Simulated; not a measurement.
**In3GaN4: competing structures**

Method: DFT PBE, scalar-relativistic, plane waves, PAW. Settings: cutoff 420 eV, Γ-centred meshes spaced at most about 0.3 Å⁻¹, and about 0.25 Å⁻¹ or finer for metals (2π included), Gaussian smearing. No spin polarisation.

The zero of energy is the elements' standard structures at the same level (N₂ as a molecule); no fitted shifts are applied.

All energies are static (0 K, no zero-point motion). Only the structures computed here compete, so a lower one can exist. The zero gap of P-43m, P3m1, Cmmm, Pm-3m may come from the functional, which often closes small gaps.

Invented guesses and database cells were relaxed alike, and ends that match in structure were merged. ΔE counts from the first row. Coordination counts N atoms around Ga and In (those within 1.25 times the shortest such distance or 1.15 times the sum of covalent radii; a plus sign parts nearer from farther groups; the shortest distance is added where it is long for a bond; a slash parts the counts of unlike sites). The ends were matched against large subsets of the Crystallography Open Database and the Materials Project, so a missing match doesn't prove that a structure is unreported.

```
#                            reached from  type and space group  atoms  Å³/atom           coordination  ΔE (meV/atom)  gap on mesh (eV)       in databases
1  In and Ga ordered on zinc blende sites       P-43m (No. 215)      8     14.9             In 4, Ga 4              0              0.00           no match
2                a Materials Project cell        P3m1 (No. 156)      8     15.0             In 4, Ga 4             15              0.00  Materials Project
3    In and Ga ordered on rock salt sites         Cmmm (No. 65)      8     12.4       In 4+2/6, Ga 2+4            291              0.00           no match
4    In and Ga ordered on rock salt sites       Pm-3m (No. 221)      8     12.4  In 6, Ga 6 from 2.3 Å            316              0.00           no match
```

The lowest: Space group P-43m (No. 215), cubic, a = 4.922 Å. Around In lie 4 N at 2.18 Å; Ga is surrounded by 4 N at 2.00 Å; around N lie 1 Ga at 2.00 Å and 3 In at 2.18 Å. Its energy over the elements is +0.02 eV/atom. The formation energy is too near zero to say whether this cell lies below the elements. It is an invented cell; the lowest one relaxed from a database has In and Ga ordered on wurtzite sites, space group P3m1 (No. 156) and lies 15 meV/atom higher.

```cif
data_structure
_symmetry_space_group_name_H-M 'P-43m'
_symmetry_Int_Tables_number 215
_cell_length_a 4.9218
_cell_length_b 4.9218
_cell_length_c 4.9218
_cell_angle_alpha 90.000
_cell_angle_beta 90.000
_cell_angle_gamma 90.000
_cell_volume 119.23
loop_
_atom_site_label
_atom_site_type_symbol
_atom_site_symmetry_multiplicity
_atom_site_Wyckoff_symbol
_atom_site_fract_x
_atom_site_fract_y
_atom_site_fract_z
_atom_site_occupancy
In1 In 3 c 0.50000 0.00000 0.50000 1
Ga1 Ga 1 a 0.00000 0.00000 0.00000 1
N1 N 4 e 0.23471 0.76529 0.76529 1
```

The second: Space group P3m1 (No. 156), trigonal, a = 3.491 Å, c = 11.366 Å. Around In on its first site lie 4 N at 2.16–2.18 Å; In on its second site is surrounded by 4 N at 2.15–2.18 Å; Ga is surrounded by 1 N at 1.95 Å and 3 N at 2.09 Å; N on its first site has 1 Ga at 1.95 Å and 3 In at 2.15 Å; 4 more sites not described. Counting N atoms around Ga and In, the first and the second both have In 4, Ga 4. Cells relaxed within their symmetry can be saddle points. Some candidate types were left out of the draw beforehand, so a known form may be missing.
